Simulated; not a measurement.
# BPO4 — 17O NMR of the central transition

Cell: an entry of the Crystallography Open Database (COD) whose atoms were relaxed with PBE, the cell held.

```cif
data_BPO4
_symmetry_space_group_name_H-M 'P3_121'
_symmetry_Int_Tables_number 152
_cell_length_a 4.4605
_cell_length_b 4.4605
_cell_length_c 9.9000
_cell_angle_alpha 90.000
_cell_angle_beta 90.000
_cell_angle_gamma 120.000
loop_
_atom_site_label
_atom_site_type_symbol
_atom_site_symmetry_multiplicity
_atom_site_Wyckoff_symbol
_atom_site_fract_x
_atom_site_fract_y
_atom_site_fract_z
B B 3 a 0.4633 0.0000 0.3333
P P 3 b 0.4625 0.0000 0.8333
O7 O 6 c 0.4018 0.2870 0.8884
O13 O 6 c 0.4037 0.2748 0.3829
```

One atom of each set is listed.

All values are calculated (DFT, r2SCAN, plane waves and PAW, scalar-relativistic, 500 eV cutoff, Γ-centred 5×5×2 k-points, Fermi–Dirac smearing 0.02 eV), not measured.

17O has I = 5/2 and Q = -25.58 mb (Pyykkö 2018); at 7.05 T its Larmor frequency is ν₀ = 40.7 MHz. Only the quadrupole interaction is simulated: positions count from each site's isotropic chemical shift, and J coupling is left out, as are shift anisotropy and dipolar coupling, which fast spinning averages.

Q: Give C_Q, η, the quadrupolar product P_Q = |C_Q|(1 + η²/3)^½, the second-order isotropic shift and the breadth of the pattern (fast magic-angle spinning) for each O site.

A: 

| site | first shell | C_Q (MHz) | η | P_Q (MHz) | δ_QIS (ppm) | breadth (kHz) |
| --- | --- | --- | --- | --- | --- | --- |
| O7 | 1 B at 1.47 Å, 1 P at 1.53 Å, angle 136° | -8.21 | 0.31 | 8.35 | -252 | 23.6 |
| O13 | 1 B at 1.46 Å, 1 P at 1.54 Å, angle 137° | -8.14 | 0.33 | 8.29 | -249 | 23.3 |

δ_QIS = −(ν_Q²/30ν₀²)[I(I+1) − 3/4](1 + η²/3) × 10⁶ ppm with ν_Q = 3|C_Q|/[2I(2I−1)]; it falls as 1/B₀² in ppm, and the breadth as 1/B₀ in kHz.

The broadest static pattern spans 66 kHz. The table holds for spinning faster than that; slower spinning leaves sidebands.

At O7 and O13 V_zz runs parallel to the line that joins its two neighbours (within 6°) in each case.

The largest force is 0.4 eV/Å, so the atoms aren't at the calculated equilibrium and relaxing them would move these values.

Run time: the run behind this (18 atoms in its input) took 74 s of wall time on one thread of Arm Neoverse N1, with a peak memory of 0.76 GiB. Launch command: `dft run input.yaml --threads 1 --pin off --max-ram 3072MiB --backend cpu --events-out ev --progress --plain --runs-dir out`. The host was shared with other jobs. The program was a development build.
